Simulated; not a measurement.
Method: DFT PBE, scalar-relativistic, plane waves, PAW. Settings: cutoff 420 eV, Γ-centred meshes spaced at most about 0.3 Å⁻¹, and about 0.25 Å⁻¹ or finer for metals (2π included), Gaussian smearing. No spin polarisation.

These are static total energies at zero pressure.

Two forms of ZrTi₃Ge₈ were relaxed alike.

A.

```
Zr Ti Ge
1.0
     2.56535   -4.38755    0.00000
     2.56535    4.38755    0.00000
     0.00000    0.00000    8.93109
Zr Ti Ge
1 3 8
Direct
  0.50000 0.50000 0.50000
  0.00000 0.00000 0.00000
  0.50000 0.00000 0.24894
  0.00000 0.50000 0.75106
  0.83372 0.16628 0.50000
  0.33062 0.66938 0.00000
  0.16628 0.83372 0.50000
  0.66938 0.33062 0.00000
  0.67057 0.83670 0.75573
  0.16330 0.32943 0.24427
  0.32943 0.16330 0.75573
  0.83670 0.67057 0.24427
```

B.

```
Zr Ti Ge
1.0
     2.55971   -4.47821    0.00000
     2.55971    4.47821    0.00000
     0.00000    0.00000    8.76274
Zr Ti Ge
1 3 8
Direct
  0.00000 0.00000 0.00000
  0.50000 0.50000 0.50000
  0.00000 0.50000 0.25117
  0.50000 0.00000 0.74883
  0.00000 0.00000 0.66313
  0.50000 0.50000 0.17248
  0.00000 0.00000 0.33687
  0.50000 0.50000 0.82752
  0.00000 0.50000 0.58008
  0.50000 0.00000 0.08764
  0.00000 0.50000 0.91236
  0.50000 0.00000 0.41992
```

Task: Which placement of the atoms is lower in energy, and by how much?

Result: They are level within the accuracy (3 meV/atom apart, with A the lower in these runs). The two share one framework of sites and differ in which element sits where. A has space group C222 (No. 21), 16.8 Å³/atom and no gap on its mesh; B has space group C222 (No. 21), 16.7 Å³/atom and no gap. Counting Ge atoms around Ti and Zr (those within 1.25 times the shortest such distance or 1.15 times the sum of covalent radii, 1.27 where that leaves under three; a plus sign parts nearer from farther groups; a slash parts the counts of unlike sites), A has Zr 10, Ti 10/4+6 and B has Zr 4+6, Ti 10. In A, Zr has 4 Ge at 2.73 Å, 6 Ge at 2.93–2.95 Å and 4 Ti at 3.39 Å; Ti on a site of symmetry 222 has 4 Ge at 2.62 Å, 6 Ge at 2.90–2.96 Å and 4 Ti at 3.38 Å; around Ge on a site of symmetry 2 lie 2 Ti at 2.69 Å, 2 Ge at 2.71 Å, 3 Ge at 2.92–2.96 Å, 3 Zr at 2.93–2.95 Å and 4 Ge at 3.41–3.43 Å; 3 more sites not described. In B, around Zr lie 4 Ge at 2.69 Å, 6 Ge at 2.95–2.97 Å and 4 Ti at 3.39 Å; around Ti on a site of symmetry 222 lie 4 Ge at 2.67 Å, 6 Ge at 2.87–2.93 Å and 4 Ti at 3.38 Å; Ge on its first site has 2 Ge at 2.68 Å, 2 Ti at 2.69 Å, 3 Ge at 2.86–2.94 Å, 2 Ti at 2.93 Å, 1 Zr at 2.95 Å and 4 Ge at 3.35–3.38 Å; 4 more sites not described. Both come from invented guesses. Shaken at random and relaxed again, A came back. Shaken at random and relaxed again, B came back. The lowest form computed isn't among them: it has space group Amm2 (No. 38), 16.9 Å³/atom and lies 11 meV/atom below the best shown.

For metals, differences of a few meV/atom aren't resolved.
